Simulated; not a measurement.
## TiSe2, a known structure type with other elements, at an estimated volume

```xyz
3
Lattice="3.4960 0.0000 0.0000 -1.7480 3.0276 0.0000 0.0000 0.0000 6.0597" Properties=species:S:1:pos:R:3 pbc="T T T"
Ti    0.0000    0.0000    0.0000
Se   -0.0002    2.0185    1.5149
Se    1.7482    1.0091    4.5448
```

Single point with PBEsol, spin-orbit coupling. Cutoff 420 eV, PAW datasets, 6×6×3 Γ-centred k mesh, gaussian filling (width 0.0118 eV).

The state carries no moments; the state need not be the lowest.

(1) What is the formation energy?

(2) Which atom feels the largest force, and which way?

(3) Give the Bader charges.

(4) Is there a gap?

(5) Is the cell too large or too small?

Origin: a known structure type with other elements, at an estimated volume, so it need not be a known compound. Caveats: the k mesh is coarse if the cell is a metal; the SCF threshold is loose for a stress.

Answers

(1) -1.13 eV an atom against the elements' usual phases (free molecules for gases, crystals otherwise, with no correction for O₂ or N₂), so it is bound against them; other compounds may still compete. Relaxing would lower it.

(2) The largest is on Se2 (and as large on other atoms): 0.30 eV/Å, components (0.00, 0.00, 0.30). It makes 127° with the line to a nearest neighbour, Ti1 at 2.52 Å.

(3) Bader charges in e: Ti +1.54, Se -0.77. In the mean Ti gives up most and Se takes most.

(4) It is a metal, with about 1 states/eV a cell as the mean within 0.25 eV of the Fermi level, mostly Ti d (61 %) and Se p (34 %).

(5) The pressure is 0.6 GPa (compression positive), so with the atoms held at these fractions the cell would first expand. The principal stresses -0.1, -0.1, 1.8 GPa differ, so its shape would change too.

Timing: the run behind this (3 atoms in its input) took 1.7 min of wall time on 2 threads (processor not recorded). The program was a development build.
